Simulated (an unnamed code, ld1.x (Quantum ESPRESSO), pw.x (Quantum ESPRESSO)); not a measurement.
magnesium: does the TM potential hold in the solid?

| Item | Value |
| --- | --- |
| Element | Mg (Z = 12) |
| Generator | ld1.x (Quantum ESPRESSO) 7.5 |
| Type | norm-conserving Troullier–Martins (Kleinman–Bylander form) |
| Functional | PBEsol |
| Relativity | scalar-relativistic |
| Frozen core | [Ne] |
| Valence charge | 2 |
| Reference configuration | 3s2 3p0 |
| Partial waves | 3p (bound, empty): rc 3.75 bohr; 3d channel at -0.05 Ry: rc 3.30 bohr; 3s (bound): rc 2.10 bohr |
| Local potential | the s channel |
| Core correction | none |

Crystal test: diamond Mg in pw.x 7.5, no spin, 8³ k-points, Fermi–Dirac smearing 0.01 Ry, cutoffs 35/140 Ry. The reference is all-electron LAPW (unnamed code) with the same functional, mesh and smearing; V0 and B0 come from Birch–Murnaghan fits to the pressures at five volumes. Errors are pseudo minus all-electron; Δ is the rms difference of the E(V) curves that follow from these fits, minima aligned, over ±6 % about the mean V0. Mesh and smearing are coarse, so the numbers serve the comparison and aren't converged zero-temperature values; the lattice is a test structure that the element need not adopt.

All-electron: a0 = 6.780 Å (V0 = 38.96 Å³/atom), B0 = 11.9 GPa.

How far does the potential miss the all-electron equation of state?

mean pressure error (GPa): -0.10; a0 (Å): 6.761; a0 error (%): -0.28; B0 error (%): +0.8; Δ (meV/atom): 0.8. The largest radius (3.75 bohr) exceeds half the bond length (2.77 bohr), so the spheres overlap, which is one possible source of error among others. The logarithmic derivative shows an extra or strongly shifted pseudo pole above the reference energy (p near 0.88 Ry).

| V (Å³/atom) | P all-electron (GPa) | P pseudo (GPa) |
| --- | --- | --- |
| 37.049 | 0.66 | 0.55 |
| 38.024 | 0.30 | 0.20 |
| 38.999 | -0.01 | -0.11 |
| 39.974 | -0.29 | -0.38 |
| 40.949 | -0.54 | -0.62 |

At the middle volume, how do free energy and pressure move when the wave cutoff is lowered (ecutrho kept at four times it)?

```
cutoff (Ry)  shift of F (meV/atom)  shift of P (GPa)
         16                  +13.3             -0.08
         21                   +4.6             -0.06
         28                   +0.6             -0.00
```

The run at the middle volume (29 k-points, 7 iterations) took about 7.9 s on one core of a shared host (Intel(R) Xeon(R) Platinum 8375C CPU @ 2.90GHz, 64 threads, 248 GiB, load 48).
